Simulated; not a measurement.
Level of theory: DFT PBE, scalar-relativistic, plane waves, PAW. All cells share a 420 eV cutoff and Γ-centred k meshes spaced at most about 0.3 Å⁻¹ (about 0.25 or finer for metals, 2π included). No spin polarisation.

All energies are static (0 K, no zero-point motion).

Two relaxed structures of GaTePd3:

A.

```xyz
5
Lattice="5.0093 0.0000 0.0000 0.0000 5.0093 0.0000 0.0000 0.0000 5.0093" Properties=species:S:1:pos:R:3 pbc="T T T"
Ga    0.0000    0.0000    0.0000
Te    2.5046    2.5046    2.5046
Pd    0.0000    2.5046    2.5046
Pd    2.5046    0.0000    2.5046
Pd    2.5046    2.5046    0.0000
```

B.

```xyz
5
Lattice="4.6755 0.0000 0.0000 0.0000 4.6755 0.0000 0.0000 0.0000 4.6755" Properties=species:S:1:pos:R:3 pbc="T T T"
Ga    0.0000    0.0000    0.0000
Te    2.3377    2.3377    2.3377
Pd    0.0000    2.3377    0.0000
Pd    0.0000    0.0000    2.3377
Pd    2.3377    0.0000    0.0000
```

Question: Which arrangement of the elements on these sites is preferred, and by what margin?

Answer: B is lower, by 210 meV/atom. The two share one framework of sites and differ in which element sits where. A has the antiperovskite type, space group Pm-3m (No. 221), 25.1 Å³/atom and no gap on its mesh; B has the antiperovskite type, space group Pm-3m (No. 221), 20.4 Å³/atom and no gap. Counting Ga or Pd atoms around Te (for each partner element, those within 1.25 times its shortest distance or 1.15 times the sum of covalent radii, where it is the nearest in units of that sum or under 1.3; the shortest distance is added where it is long for a bond), A has Te 6 and B has Te 12 from 3.3 Å. The denser one is the lower, and pressure would at first widen the difference. Even the lower one lies +0.07 eV/atom against the reference forms of the elements (uncorrected), so neither is stable at this level. In A, Ga is surrounded by 12 Pd at 3.54 Å; Te has 6 Pd at 2.50 Å; Pd has 2 Te at 2.50 Å, 4 Ga at 3.54 Å and 8 Pd at 3.54 Å. In B, Ga is surrounded by 6 Pd at 2.34 Å; Te is surrounded by 12 Pd at 3.31 Å; Pd is surrounded by 2 Ga at 2.34 Å, 4 Te at 3.31 Å and 8 Pd at 3.31 Å. Both come from invented guesses.

Spin–orbit coupling, which can matter for Te, is left out. Cells relaxed within their symmetry can be saddle points.
